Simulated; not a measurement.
# YGe2Pd2 (element-swapped structure): how the settings move a relaxation

Question: which choices in the input matter for YGe2Pd2 (element-swapped structure)?

Program: an electronic-structure code. Level of theory: reference: DFT PBE, plane waves, PAW, scalar-relativistic, no spin polarisation. These are calculated values, not measurements.

## 1. Starting point

It takes space group I4/mmm (No. 139, tetragonal). Conventional cell: a = 4.223 Å, b = 4.223 Å, c = 9.735 Å, α = 90.00°, β = 90.00°, γ = 90.00°. Y (site symmetry 4/mmm) has 10 Ge at 3.22 to 3.66 Å and 8 Pd at 3.22 Å as nearest neighbours. Pd (site symmetry -4m2) is surrounded by 4 Ge at 2.44 Å. Ge (site symmetry 4mm) is surrounded by 1 Ge at 2.41 Å and 4 Pd at 2.44 Å.

As a file:

```cif
data_structure
_symmetry_space_group_name_H-M 'P 1'
_symmetry_Int_Tables_number 1
_cell_length_a 4.2234
_cell_length_b 4.2234
_cell_length_c 5.7104
_cell_angle_alpha 68.297
_cell_angle_beta 68.297
_cell_angle_gamma 90.000
_cell_volume 86.82
loop_
_atom_site_label
_atom_site_type_symbol
_atom_site_fract_x
_atom_site_fract_y
_atom_site_fract_z
_atom_site_occupancy
Y1 Y 0.00000 0.00000 0.00000 1
Pd1 Pd 0.75000 0.25000 0.50000 1
Pd2 Pd 0.25000 0.75000 0.50000 1
Ge1 Ge 0.37600 0.37600 0.24800 1
Ge2 Ge 0.62400 0.62400 0.75200 1
```

## 2. Reference

File input.yaml:

```yaml
crystal:
  lattice:
    - [0.0, 4.223405, 0.0]
    - [4.223405, 0.0, 0.0]
    - [2.111703, 2.111703, -4.867305]
  atoms:
    - { symbol: "Y", position: [0.0, 0.0, 0.0] }
    - { symbol: Pd, position: [0.75, 0.25, 0.5] }
    - { symbol: Pd, position: [0.25, 0.75, 0.5] }
    - { symbol: Ge, position: [0.376, 0.376, 0.248] }
    - { symbol: Ge, position: [0.624, 0.624, 0.752] }
  symmetry: { tolerance: 0.0003 }
kpoints:
  mp_grid: { grid: [5, 5, 5], shift: [0, 0, 0] }
magnetization:
  spin_polarized: false
scf:
  occupations: { method: fermi_dirac, width: 0.0356 }
hamiltonian:
  pseudopotentials: { kind: paw }
  xc: pbe
basis:
  ecutwfc: 420
output:
  forces: true
  stress: true
  eigenvalues: true
  write_density: true
  write_potential: true
  elf: true
  volumetric_format: npy
relax:
  max_steps: 40
  cell: {}
```

Run with:

```bash
$ dft run input.yaml --threads 1 --pin off --max-ram 2560MiB --backend cpu --events-out ev --progress --plain --runs-dir out
```

The program printed (excerpt; [...] marks lines left out):

```text
Warning: RAYON_NUM_THREADS=1 ignored (pool sized by the plan → 1); use --threads N
[...]
Pseudopotentials: kind: paw
Pseudopotential: Y, paw, valence charge 11, recommended cutoff 420 eV (normal), Y.paw
Pseudopotential: Pd, paw, valence charge 18, recommended cutoff 420 eV (normal), Pd.paw
Pseudopotential: Ge, paw, valence charge 14, recommended cutoff 420 eV (normal), Ge.paw
Functional definition: PBE
[...]
Crystal: 5 atoms, lattice volume = 86.819 Å³
Basis set: ecut = 420 eV, 1677 PW (Γ), exchange–correlation on 60×60×80 points (8 copies of the dense FFT grid, shifted against one another)
Bands: 45, of which v1, the nominal top of the filled ones, is band 38 counted from 1 (37 counted from 0)
Symmetry: 16 space group operations
Space group: I4/mmm (ITA 139), of the structure as read, at distance tolerance 1.3e-3 Å
k-points: 18 of 125
[...]
SCF iter   1: F=—  HF=-26388.124040 eV  |F-HF|=—  |Δ(HF+E_count)|=         —  Δρ=2.29e-3  dr2=3.66e-3  ethr=1.77e-3  ⟨swp⟩=5.9  Hψ=2903  notcnv=0  defer=1
[...]
relax step   1: F+E_penalty+E_count = -26388.12459501 eV  Δ(F+E_penalty+E_count) = +0.000e0 eV  max|allowed force component| = 8.098e-1 eV/Å  Δτ_max = 0.0000 Å  P = +10.511 GPa  Ω = 86.819 Å³  (7 SCF iters, dr2 threshold 1.00e-7 eV, accepted)
[...]
SCF converged after 8 iterations
Free energy (F): -26388.350236 eV
[...]
E sigma→0 (E₀):  -26388.342002 eV
Entropy (-TS):   -0.016468 eV (-3.294 meV/atom)
Fermi energy:    14.357177 eV
[...]
--- Forces (eV/Å), atoms counted from 1 ---
  atom   1  Y      0.00000000    -0.00000000     0.00000000
  atom   2  Pd    -0.00000000     0.00000000    -0.00000000
  atom   3  Pd     0.00000000     0.00000000     0.00000000
  atom   4  Ge    -0.00000000    -0.00000000     0.00068559
  atom   5  Ge     0.00000000     0.00000000    -0.00068559
[...]
--- Stress (GPa, compression-positive) ---
       -0.010944      -0.000000      -0.000000
       -0.000000      -0.010944      -0.000000
       -0.000000      -0.000000       0.029572
  P = ⅓ Tr σ = 0.0026 GPa (0.026 kbar)
--- Band table (eV; the first three rows and the last of 18) ---
[...]
--- Relaxed structure (7 steps of the walk, 7 accepted, 1 SCFs on fresh bases) ---
  F+E_penalty+E_count = -26388.35023583 eV   max|allowed force component| = 6.856e-4 eV/Å   (the final SCF, on the basis selected at the relaxed cell)
  cell:  # Å, volume = 92.9399 Å³
    - [-5.620487026245482e-15, 4.2603147713123075, 2.1882308457897043e-7]
    - [4.2603147713123075, -5.620487039489236e-15, 2.1882308456237372e-7]
    - [2.130157648664993, 2.130157648664993, -5.120576775252354]
  atoms:
    - { symbol: Y, position: [4.896408428996994e-27, -1.009884205592835e-26, -2.318633912986599e-34] }
    - { symbol: Pd, position: [0.7499999999999999, 0.2499999999999999, 0.5000000000000001] }
    - { symbol: Pd, position: [0.24999999999999994, 0.7499999999999999, 0.5000000000000001] }
    - { symbol: Ge, position: [0.3807058034001032, 0.3807058034001032, 0.23858839319979389] }
    - { symbol: Ge, position: [0.6192941965998969, 0.6192941965998969, 0.7614116068002063] }
```

Wall time 16 s (1 thread of an x86-64 CPU, shared host); peak memory 0.47 GiB.

## 3. Changed: occupations.method tetrahedron, width left out

Edit input.yaml of step 2 so:

```diff
@@ -17,3 +17,3 @@
 scf:
-  occupations: { method: fermi_dirac, width: 0.0356 }
+  occupations: { method: tetrahedron }
 hamiltonian:
```

Run with:

```bash
$ dft run input.yaml --threads 1 --pin off --max-ram 2560MiB --backend cpu --events-out ev --progress --plain --runs-dir out
```

The program printed (excerpt; [...] marks lines left out):

```text
Warning: relax: with tetrahedron occupations the Hellmann–Feynman forces and the energy need not agree along the walk (scf.occupations.method in the input reference, under Limitations); prefer a smearing scheme for the relaxation and re-run the relaxed geometry with tetrahedron [...]
Warning: output.forces, output.stress, relax.cell or npt_langevin: where a Kohn–Sham band that disperses or a degenerate level is filled in part under the method tetrahedron, the forces or the stress that this run publishes need not agree with its energy (scf.occupations.method in the [...]
Warning: RAYON_NUM_THREADS=1 ignored (pool sized by the plan → 1); use --threads N
band count auto-derived: 46 (N_el = 75.0; filled up to band 38; 45 by the electrons, moments and atoms)
[...]
Pseudopotentials: kind: paw
Pseudopotential: Y, paw, valence charge 11, recommended cutoff 420 eV (normal), Y.paw
Pseudopotential: Pd, paw, valence charge 18, recommended cutoff 420 eV (normal), Pd.paw
Pseudopotential: Ge, paw, valence charge 14, recommended cutoff 420 eV (normal), Ge.paw
Functional definition: PBE
[...]
Crystal: 5 atoms, lattice volume = 86.819 Å³
[...]
  atom   3  Pd     0.00000000     0.00000000    -0.00000000
  atom   4  Ge    -0.00000000    -0.00000000     0.00660143
  atom   5  Ge     0.00000000     0.00000000    -0.00660143
[...]
--- Stress (GPa, compression-positive) ---
        0.011762       0.000000       0.000000
        0.000000       0.011762       0.000000
        0.000000       0.000000      -0.017751
  P = ⅓ Tr σ = 0.0019 GPa (0.019 kbar)
--- Band table (eV; the first three rows and the last of 18) ---
[...]
--- Relaxed structure (6 steps of the walk, 6 accepted, 2 SCFs on fresh bases) ---
  F+E_penalty+E_count = -26388.34998573 eV   max|allowed force component| = 6.601e-3 eV/Å   (the final SCF, on the basis selected at the relaxed cell)
  cell:  # Å, volume = 92.8424 Å³
    - [-5.603725601382721e-15, 4.247805321334358, 2.181805601223608e-7]
    - [4.247805321334358, -5.603725614564595e-15, 2.1818056010536516e-7]
    - [2.123902924949703, 2.123902924949703, -5.145374432987078]
  atoms:
    - { symbol: Y, position: [1.0692100824312714e-19, 1.0692098743339173e-19, -2.138419691361175e-19] }
    - { symbol: Pd, position: [0.7499999999999999, 0.25, 0.4999999999999999] }
    - { symbol: Pd, position: [0.25, 0.7499999999999999, 0.4999999999999999] }
    - { symbol: Ge, position: [0.3813094246836538, 0.3813094246836538, 0.23738115063269236] }
    - { symbol: Ge, position: [0.6186905753163464, 0.6186905753163464, 0.7626188493673075] }
```

Run time: 15 s. Hardware: 1 thread of an x86-64 CPU, shared host; peak memory 0.46 GiB.

Changing the smearing moves the energy by -1.6 meV/atom (σ→0 values), and the final volume goes from 92.94 to 92.84 Å³. Cost: 68 SCF cycles against 54.

## 4. Variant: lower_state_search standard, f_tol 0.005, max_displacement 0.3

Edit input.yaml of step 2 so:

```diff
@@ -18,2 +18,3 @@
   occupations: { method: fermi_dirac, width: 0.0356 }
+  lower_state_search: standard
 hamiltonian:
@@ -34 +35,3 @@
   cell: {}
+  f_tol: 0.005
+  max_displacement: 0.3
```

Run with:

```bash
$ dft run input.yaml --threads 1 --pin off --max-ram 2560MiB --backend cpu --events-out ev --progress --plain --runs-dir out
```

The program printed (excerpt; [...] marks lines left out):

```text
Warning: RAYON_NUM_THREADS=1 ignored (pool sized by the plan → 1); use --threads N
[...]
Pseudopotentials: kind: paw
Pseudopotential: Y, paw, valence charge 11, recommended cutoff 420 eV (normal), Y.paw
Pseudopotential: Pd, paw, valence charge 18, recommended cutoff 420 eV (normal), Pd.paw
Pseudopotential: Ge, paw, valence charge 14, recommended cutoff 420 eV (normal), Ge.paw
Functional definition: PBE
[...]
Crystal: 5 atoms, lattice volume = 86.819 Å³
Basis set: ecut = 420 eV, 1677 PW (Γ), exchange–correlation on 60×60×80 points (8 copies of the dense FFT grid, shifted against one another)
Bands: 45, of which v1, the nominal top of the filled ones, is band 38 counted from 1 (37 counted from 0)
Symmetry: 16 space group operations
Space group: I4/mmm (ITA 139), of the structure as read, at distance tolerance 1.3e-3 Å
k-points: 18 of 125
[...]
       -0.000000      -0.000000       0.027369
  P = ⅓ Tr σ = 0.0058 GPa (0.058 kbar)
--- Band table (eV; the first three rows and the last of 18) ---
[...]
--- Relaxed structure (7 steps of the walk, 7 accepted, 1 SCFs on fresh bases) ---
  F+E_penalty+E_count = -26388.35024202 eV   max|allowed force component| = 7.807e-4 eV/Å   (the final SCF, on the basis selected at the relaxed cell)
  cell:  # Å, volume = 92.9356 Å³
    - [-5.620075607708219e-15, 4.260007719873928, 2.188073134572253e-7]
    - [4.260007719873928, -5.620075620950764e-15, 2.1880731344062488e-7]
    - [2.1300041229713753, 2.1300041229713753, -5.1210746484041865]
  atoms:
    - { symbol: Y, position: [3.564034220155298e-20, 3.5640312823103086e-20, -7.128065637870629e-20] }
    - { symbol: Pd, position: [0.7500000000000001, 0.24999999999999992, 0.49999999999999994] }
    - { symbol: Pd, position: [0.24999999999999992, 0.7500000000000001, 0.49999999999999994] }
    - { symbol: Ge, position: [0.3807160596050746, 0.3807160596050746, 0.238567880789851] }
    - { symbol: Ge, position: [0.6192839403949255, 0.6192839403949255, 0.7614321192101491] }
```

Wall time 18 s (1 thread of an x86-64 CPU, shared host); peak memory 0.48 GiB.

Changing the search for lower states, convergence setting and walk settings hardly moves the energy: 0.0 meV/atom.

## 5. Variant: symmetry.detect false, hubbard.sites [{species: Y, l: d, u_eff: 2.0}], hubbard.double_counting fll, tolerance left out

Edit input.yaml of step 2 so:

```diff
@@ -11,3 +11,3 @@
     - { symbol: Ge, position: [0.624, 0.624, 0.752] }
-  symmetry: { tolerance: 0.0003 }
+  symmetry: { detect: false }
 kpoints:
@@ -21,2 +21,3 @@
   xc: pbe
+  hubbard: { sites: [{ species: "Y", l: d, u_eff: 2.0 }], double_counting: fll }
 basis:
```

Run with:

```bash
$ dft run input.yaml --threads 1 --pin off --max-ram 2560MiB --backend cpu --events-out ev --progress --plain --runs-dir out
```

The program printed (excerpt; [...] marks lines left out):

```text
Warning: RAYON_NUM_THREADS=1 ignored (pool sized by the plan → 1); use --threads N
Y: projections on atomic orbitals take those of the free atom [Ar 3d10] 4s2 4p6 4d1 5s2, of charge +0.00 (hamiltonian.pseudopotentials.projection_atoms); the dataset's partial waves leave at most 3.7e-6 of an orbital's norm unspanned inside its sphere
Pd: projections on atomic orbitals take those of the free atom [Ar 3d10] 4s2 4p6 4d10, of charge +0.00 (hamiltonian.pseudopotentials.projection_atoms); the dataset's partial waves leave at most 1.0e-5 of an orbital's norm unspanned inside its sphere
Ge: projections on atomic orbitals take those of the free atom [Ar] 3d10 4s2 4p2, of charge +0.00 (hamiltonian.pseudopotentials.projection_atoms); the dataset's partial waves leave at most 1.2e-6 of an orbital's norm unspanned inside its sphere
the start keeps a symmetry that the run doesn't impose, so 5 atoms are moved at random by 1.00e-2 Å, to let the relaxation leave a saddle point. relax.escape_saddle: false keeps them in place
[...]
Pseudopotentials: kind: paw
[...]
WARN: the relaxation ended near the 16 symmetry operations of its rattled start. A stable structure does so, and so can a saddle point along a move or strain that wasn't checked. `relax.random_displacement` or `relax.escape_saddle: true` tries the moves, and a distorted `crystal.lattice` a strain
[...]
--- Stress (GPa, compression-positive) ---
       -0.010403       0.000038      -0.000508
        0.000038      -0.009963      -0.000090
       -0.000508      -0.000090       0.018755
  P = ⅓ Tr σ = -0.0005 GPa (-0.005 kbar)
--- Band table (eV; the first three rows and the last of 63) ---
[...]
Occupation matrices written to <dir>
--- Relaxed structure (5 steps of the walk, 5 accepted, 1 SCFs on fresh bases) ---
  F+E_penalty+E_count = -26386.77427729 eV   max|allowed force component| = 1.535e-3 eV/Å   (the final SCF, on the basis selected at the relaxed cell)
  cell:  # Å, volume = 94.6322 Å³
    - [-3.277214944088132e-6, 4.328108362606931, -8.410117343369746e-6]
    - [4.328111309685013, -3.277214944088132e-6, 5.4651242374180726e-5]
    - [2.163991545264041, 2.164062747414399, -5.051732299441288]
  atoms:
    - { symbol: Y, position: [0.0012514262402395975, 0.0006926347036192479, -0.0008307701491417161] }
    - { symbol: Pd, position: [0.7512690708438964, 0.25068846574179227, 0.49916766394907897] }
    - { symbol: Pd, position: [0.25125878351398323, 0.7506630516780576, 0.4991720947878916] }
    - { symbol: Ge, position: [0.37947140758165965, 0.3788857268943512, 0.24274488657189452] }
    - { symbol: Ge, position: [0.6230365456290428, 0.6225019917320931, 0.7555875595155562] }
```

Wall time 77 s (1 thread of an x86-64 CPU, shared host); peak memory 0.68 GiB.

Changing the use of symmetry and Hubbard U moves the energy by +315.2 meV/atom, and the final volume goes from 92.94 to 94.63 Å³. The U term adds an energy of its own, so the shift says nothing about which run is better. Cost: 46 SCF cycles against 54, 77 s against 16 s.

(Continued in part 2 of 2.)
